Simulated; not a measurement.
The calculation used DFT PBE, scalar-relativistic, plane waves, PAW, and for the lanthanide a 4f-in-core norm-conserving potential. All cells share a 690 eV cutoff and Γ-centred k meshes spaced at most about 0.3 Å⁻¹ (about 0.25 or finer for metals, 2π included). No spin polarisation.

All energies are static (0 K, no zero-point motion).

Two forms of HoSbTe₃ were relaxed alike.

A.

```yaml
crystal:
  lattice:
    - [6.50860, 0.00000, 0.00000]
    - [-3.25430, 5.63661, 0.00000]
    - [0.00000, 0.00000, 5.72911]
  atoms:
    - { symbol: Ho, position: [0.00000, 0.00000, 0.00000] }
    - { symbol: Sb, position: [0.00000, 0.00000, 0.50000] }
    - { symbol: Te, position: [0.50000, 0.00000, 0.50000] }
    - { symbol: Te, position: [0.00000, 0.50000, 0.50000] }
    - { symbol: Te, position: [0.50000, 0.50000, 0.50000] }
```

B.

```yaml
crystal:
  lattice:
    - [5.65316, 0.00000, 0.00000]
    - [0.00000, 5.65316, 0.00000]
    - [0.00000, 0.00000, 5.65316]
  atoms:
    - { symbol: Ho, position: [0.50000, 0.50000, 0.50000] }
    - { symbol: Sb, position: [0.00000, 0.00000, 0.00000] }
    - { symbol: Te, position: [0.50000, 0.00000, 0.00000] }
    - { symbol: Te, position: [0.00000, 0.50000, 0.00000] }
    - { symbol: Te, position: [0.00000, 0.00000, 0.50000] }
```

**Question.** Which form is favoured at zero pressure, and by what margin per atom?

**Answer.** B is lower, by 176 meV/atom. A has space group P6/mmm (No. 191), 42.0 Å³/atom and no gap on its mesh; B has the cubic perovskite type, space group Pm-3m (No. 221), 36.1 Å³/atom and no gap. Counting Sb or Te atoms around Ho (for each partner element, those within 1.25 times its shortest distance or 1.15 times the sum of covalent radii, where it is the nearest in units of that sum or under 1.3; the shortest distance is added where it exceeds 1.18 times the sum of covalent radii), A has Ho 2 and B has Ho 12 from 4.0 Å. The denser one is the lower, and pressure would at first widen the difference. Even the lower one lies +0.10 eV/atom against the reference forms of the elements (uncorrected), so neither is stable at this level. Both come from invented guesses. The lowest form computed isn't among them: it has space group P4/mmm (No. 123), 33.8 Å³/atom and lies 199 meV/atom below the best shown.

These runs have no spin–orbit coupling, which can matter for Sb and Te. Cells relaxed within their symmetry can be saddle points. Some types were kept out of the candidates beforehand, so the set may lack a known form.

The lanthanide is trivalent by construction, without f bands, f moments or other valences.
